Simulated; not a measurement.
# ThSi2 (AlB2 type): zero-pressure volume and bulk modulus with PBEsol + D3(BJ)

Aim: take the cell of ThSi2 (AlB2 type) to zero pressure with PBEsol + D3(BJ), then fit an equation of state.

Method: DFT PBEsol + D3(BJ), scalar-relativistic, plane waves, PAW.

15 further runs of the same task are left out: 15 set aside as unsound or not needed.

## (1) The system as given

Symmetry: P6/mmm, No. 191, hexagonal system. The conventional cell has a = 4.124 Å, b = 4.124 Å, c = 4.150 Å, α = 90.00°, β = 90.00°, γ = 120.00°. Around Th (site symmetry 6/mmm) lie 12 Si at 3.16 Å. Around Si (site symmetry -6m2) lie 3 Si at 2.38 Å and 6 Th at 3.16 Å.

Structure file:

```cif
data_structure
_symmetry_space_group_name_H-M 'P 1'
_symmetry_Int_Tables_number 1
_cell_length_a 4.1243
_cell_length_b 4.1243
_cell_length_c 4.1495
_cell_angle_alpha 90.000
_cell_angle_beta 90.000
_cell_angle_gamma 120.000
_cell_volume 61.13
loop_
_atom_site_label
_atom_site_type_symbol
_atom_site_fract_x
_atom_site_fract_y
_atom_site_fract_z
_atom_site_occupancy
Th1 Th 0.00000 0.00000 0.00000 1
Si1 Si 0.33333 0.66667 0.50000 1
Si2 Si 0.66667 0.33333 0.50000 1
```

An earlier run on this cell at PBE gave 0.37 GPa at 20.375 Å³/atom (8×8×6 mesh), metallic.

## (2) At the given cell

input.yaml

```yaml
crystal:
  lattice:
    - [4.1242634315, 0.0, 0.0]
    - [-2.0621317158, 3.5717169035, 0.0]
    - [0.0, 0.0, 4.1495172759]
  atoms:
    - { symbol: Th, position: [0.0, 0.0, 0.0] }
    - { symbol: Si, position: [0.3333333333, 0.6666666667, 0.5] }
    - { symbol: Si, position: [0.6666666667, 0.3333333333, 0.5] }
basis:
  ecutwfc: 420
  ecutrho_ratio: 4
kpoints:
  mp_grid: { grid: [8, 8, 6] }
hamiltonian:
  xc: pbesol
  dispersion: d3bj
scf:
  occupations: { method: gaussian, width: 0.05 }
output:
  forces: true
  stress: true
  eigenvalues: true
relax:
  f_tol: 0.02
  max_steps: 40
  cell: { stress_tol: 0.2, fix: [volume] }
```

Launch:

```sh
dft run input.yaml --threads 4 --pin off --max-ram 6144MiB --backend cpu --events-out ev --progress --plain --runs-dir out
```

Log, shortened:

```text
Warning: RAYON_NUM_THREADS=4 ignored (pool sized by the plan → 4); use --threads N
[...]
Pseudopotentials: kind: paw
Pseudopotential: Th, paw, valence charge 12, recommended cutoff 420 eV (normal), Th.paw
Pseudopotential: Si, paw, valence charge 4, recommended cutoff 420 eV (normal), Si.paw
Functional definition: PBEsol
[...]
Crystal: 3 atoms, lattice volume = 61.125 Å³
Basis set: ecut = 420 eV, 1177 PW (Γ), exchange–correlation on 60×60×60 points (8 copies of the dense FFT grid, shifted against one another)
Bands: 14, of which v1, the nominal top of the filled ones, is band 10 counted from 1 (9 counted from 0)
Symmetry: 24 space group operations
Space group: P6/mmm (ITA 191), of the structure as read, at distance tolerance 3.9e-5 Å
k-points: 40 of 384
[...]
SCF iter   1: F=—  HF=-14302.543027 eV  |F-HF|=—  |Δ(HF+E_count)|=         —  Δρ=3.96e-3  dr2=1.39e-2  ethr=1.77e-3  ⟨swp⟩=5.3  Hψ=3214  notcnv=0
[...]
relax step   1: F+E_penalty+E_count = -14302.53820041 eV  Δ(F+E_penalty+E_count) = +0.000e0 eV  max|allowed force component| = 3.577e-16 eV/Å  Δτ_max = 0.0000 Å  P = -6.522 GPa  Ω = 61.125 Å³  fix = [volume]  reactions: volume -6.522 GPa  (6 SCF iters, dr2 threshold 1.00e-7 eV, accepted)
[...]
SCF converged after 4 iterations
Free energy (F): -14302.538485 eV
[...]
E sigma→0 (E₀):  -14302.537816 eV
Entropy (-TS):   -0.001338 eV (-0.446 meV/atom)
Fermi energy:    13.041490 eV
[...]
--- Forces (eV/Å), atoms counted from 1 ---
  atom   1  Th     0.00000000    -0.00000000     0.00000000
  atom   2  Si     0.00000000     0.00000000     0.00000000
  atom   3  Si    -0.00000000    -0.00000000    -0.00000000
[...]
--- Stress (GPa, compression-positive) ---
       -6.503818       0.000000      -0.000000
        0.000000      -6.503818       0.000000
       -0.000000       0.000000      -6.565942
  P = ⅓ Tr σ = -6.5245 GPa (-65.245 kbar)
--- Band table (eV; the first three rows and the last of 40) ---
  k-point 0: bands = ["-26.2880", "-4.2405", "-4.0555", "-4.0555", "1.3532", "9.6038", "9.6038", "11.0215", "11.1299", "11.1431", "13.4290", "13.4290", "14.8629", "14.8629"]
[...]
--- Relaxed structure (2 steps of the walk, 2 accepted, 1 SCFs on fresh bases) ---
  F+E_penalty+E_count = -14302.53848517 eV   max|allowed force component| = 5.798e-16 eV/Å   (the final SCF, on the basis selected at the relaxed cell)
  cell:  # Å, volume = 61.1253 Å³
    - [4.129797782401692, 2.8906325895137644e-11, 3.696760513238766e-34]
    - [-2.0648988912258797, 3.5765097920380513, -1.5573358460808885e-34]
    - [3.7193966557873924e-34, 3.381269687079447e-35, 4.1384031737439075]
  atoms:
    - { symbol: Th, position: [1.452812641278561e-34, -1.1742027623213645e-45, 1.5632273870693374e-35] }
    - { symbol: Si, position: [0.3333333333333333, 0.6666666666666666, 0.5] }
    - { symbol: Si, position: [0.6666666666666667, 0.33333333333333326, 0.5] }
```

Wall time 2.4 s (4 threads of Arm Neoverse V1, shared host); peak memory 0.39 GiB.

Step by step:

```tsv
step	energy from step 1 (meV/atom)	largest force component (eV/Å)	pressure (GPa)	volume (Å³/atom)
1	0.0	0.000	-6.52	20.375
2	-0.1	0.000	-6.52	20.375
3	-0.1	0.000	-6.52	20.375
```

Step 1 is the start. Step 3 repeats the geometry before it on a plane-wave basis chosen anew for the final cell, which leaves the energy as it was. The run keeps the 24 symmetry operations that it found, so it can't reach a distortion that breaks them.

In short: volume 20.375 Å³/atom, pressure -6.52 GPa, no gap.

## (3) Stepping to 19.489 Å³/atom

Edit input.yaml of step 2 so:

```diff
@@ -2,5 +2,5 @@
   lattice:
-    - [4.1242634315, 0.0, 0.0]
-    - [-2.0621317158, 3.5717169035, 0.0]
-    - [0.0, 0.0, 4.1495172759]
+    - [4.0690302917, 0.0, 0.0]
+    - [-2.0345151459, 3.5238836013, 0.0]
+    - [0.0, 0.0, 4.0775090599]
   atoms:
@@ -24,4 +24,4 @@
 relax:
-  f_tol: 0.02
+  f_tol: 0.04
   max_steps: 40
-  cell: { stress_tol: 0.2, fix: [volume] }
+  cell: { stress_tol: 0.4, fix: [volume] }
```

Launch:

```sh
dft run input.yaml --threads 4 --pin off --max-ram 6144MiB --backend cpu --events-out ev --progress --plain --runs-dir out
```

Log, shortened:

```text
Warning: RAYON_NUM_THREADS=4 ignored (pool sized by the plan → 4); use --threads N
[...]
Pseudopotentials: kind: paw
Pseudopotential: Th, paw, valence charge 12, recommended cutoff 420 eV (normal), Th.paw
Pseudopotential: Si, paw, valence charge 4, recommended cutoff 420 eV (normal), Si.paw
Functional definition: PBEsol
[...]
Crystal: 3 atoms, lattice volume = 58.467 Å³
Basis set: ecut = 420 eV, 1153 PW (Γ), exchange–correlation on 60×60×60 points (8 copies of the dense FFT grid, shifted against one another)
Bands: 14, of which v1, the nominal top of the filled ones, is band 10 counted from 1 (9 counted from 0)
Symmetry: 24 space group operations
Space group: P6/mmm (ITA 191), of the structure as read, at distance tolerance 3.9e-5 Å
k-points: 40 of 384
[...]
SCF iter   1: F=—  HF=-14302.611581 eV  |F-HF|=—  |Δ(HF+E_count)|=         —  Δρ=4.04e-3  dr2=1.31e-2  ethr=1.77e-3  ⟨swp⟩=5.3  Hψ=3253  notcnv=0
[...]
--- Stress (GPa, compression-positive) ---
       -1.528552      -0.000000       0.000000
       -0.000000      -1.528552       0.000000
        0.000000       0.000000      -1.649054
  P = ⅓ Tr σ = -1.5687 GPa (-15.687 kbar)
--- Band table (eV; the first three rows and the last of 40) ---
  k-point 0: bands = ["-25.4550", "-3.4689", "-3.2394", "-3.2394", "1.7877", "10.1475", "10.1475", "11.5546", "11.8108", "11.9064", "14.0991", "14.0991", "15.5995", "15.5995"]
[...]
--- Relaxed structure (1 steps of the walk, 1 accepted, 1 SCFs on fresh bases) ---
  F+E_penalty+E_count = -14302.60728335 eV   max|allowed force component| = 7.401e-17 eV/Å   (the final SCF, on the basis selected at the relaxed cell)
  cell:  # Å, volume = 58.4665 Å³
    - [4.069030291653463, 2.8867508252446206e-11, 0.0]
    - [-2.0345151458517314, 3.5238836013258688, 0.0]
    - [0.0, 0.0, 4.0775090599]
  atoms:
    - { symbol: Th, position: [0.0, 0.0, 0.0] }
    - { symbol: Si, position: [0.33333333333333337, 0.6666666666666667, 0.5000000000000001] }
    - { symbol: Si, position: [0.6666666666666667, 0.33333333333333337, 0.5000000000000001] }
```

It took 1.6 s on 4 threads of Arm Neoverse V1, shared host; peak memory 0.39 GiB.

Relaxation path:

```tsv
step	energy from step 1 (meV/atom)	largest force component (eV/Å)	pressure (GPa)	volume (Å³/atom)
1	0.0	0.000	-1.57	19.489
2	0.0	0.000	-1.57	19.489
```

Step 1 is the start. Step 2 repeats the geometry before it on a plane-wave basis chosen anew for the final cell, which leaves the energy as it was. The run keeps the 24 symmetry operations that it found, so it can't reach a distortion that breaks them.

Read off: volume 19.489 Å³/atom, pressure -1.57 GPa, no gap.

## (4) Stepping to 19.254 Å³/atom

Edit input.yaml of step 3 so:

```diff
@@ -2,5 +2,5 @@
   lattice:
-    - [4.0690302917, 0.0, 0.0]
-    - [-2.0345151459, 3.5238836013, 0.0]
-    - [0.0, 0.0, 4.0775090599]
+    - [4.0526527182, 0.0, 0.0]
+    - [-2.0263263591, 3.5097002067, 0.0]
+    - [0.0, 0.0, 4.06109736]
   atoms:
@@ -24,4 +24,4 @@
 relax:
-  f_tol: 0.04
+  f_tol: 0.01
   max_steps: 40
-  cell: { stress_tol: 0.4, fix: [volume] }
+  cell: { stress_tol: 0.1, fix: [volume] }
```

Launch:

```sh
dft run input.yaml --threads 4 --pin off --max-ram 6144MiB --backend cpu --events-out ev --progress --plain --runs-dir out
```

Log, shortened:

```text
Warning: RAYON_NUM_THREADS=4 ignored (pool sized by the plan → 4); use --threads N
[...]
Pseudopotentials: kind: paw
Pseudopotential: Th, paw, valence charge 12, recommended cutoff 420 eV (normal), Th.paw
Pseudopotential: Si, paw, valence charge 4, recommended cutoff 420 eV (normal), Si.paw
Functional definition: PBEsol
[...]
Crystal: 3 atoms, lattice volume = 57.763 Å³
Basis set: ecut = 420 eV, 1141 PW (Γ), exchange–correlation on 60×60×60 points (8 copies of the dense FFT grid, shifted against one another)
Bands: 14, of which v1, the nominal top of the filled ones, is band 10 counted from 1 (9 counted from 0)
Symmetry: 24 space group operations
Space group: P6/mmm (ITA 191), of the structure as read, at distance tolerance 3.9e-5 Å
k-points: 40 of 384
[...]
SCF iter   1: F=—  HF=-14302.615109 eV  |F-HF|=—  |Δ(HF+E_count)|=         —  Δρ=4.06e-3  dr2=1.29e-2  ethr=1.77e-3  ⟨swp⟩=5.3  Hψ=3245  notcnv=0
[...]
       -0.000000      -0.042774      -0.000000
       -0.000000      -0.000000      -0.067661
  P = ⅓ Tr σ = -0.0511 GPa (-0.511 kbar)
--- Band table (eV; the first three rows and the last of 40) ---
  k-point 0: bands = ["-25.2242", "-3.2537", "-3.0148", "-3.0148", "1.9129", "10.2951", "10.2951", "11.7045", "12.0083", "12.1079", "14.2842", "14.2842", "15.8038", "15.8038"]
[...]
--- Relaxed structure (2 steps of the walk, 2 accepted, 1 SCFs on fresh bases) ---
  F+E_penalty+E_count = -14302.61089527 eV   max|allowed force component| = 1.419e-16 eV/Å   (the final SCF, on the basis selected at the relaxed cell)
  cell:  # Å, volume = 57.7634 Å³
    - [4.054149359137265, 2.6921608711293723e-34, 0.0]
    - [-2.0270746795686323, 3.510996335749273, -2.3974352817583333e-20]
    - [0.0, -2.774088246900626e-20, 4.058099501716373]
  atoms:
    - { symbol: Th, position: [5.58515812074118e-35, 6.097165097896658e-36, 4.527839539413356e-72] }
    - { symbol: Si, position: [0.33333333333333326, 0.6666666666666665, 0.5] }
    - { symbol: Si, position: [0.6666666666666666, 0.33333333333333326, 0.5] }
```

It took 2.2 s on 4 threads of Arm Neoverse V1, shared host; peak memory 0.39 GiB.

Relaxation path:

```tsv
step	energy from step 1 (meV/atom)	largest force component (eV/Å)	pressure (GPa)	volume (Å³/atom)
1	0.0	0.000	-0.05	19.254
2	0.0	0.000	-0.05	19.254
3	0.0	0.000	-0.05	19.254
```

Step 1 is the start. Step 3 repeats the geometry before it on a plane-wave basis chosen anew for the final cell, which leaves the energy as it was. The run keeps the 24 symmetry operations that it found, so it can't reach a distortion that breaks them.

In short: volume 19.254 Å³/atom, pressure -0.05 GPa, metallic.

[end of part 1 of 2]
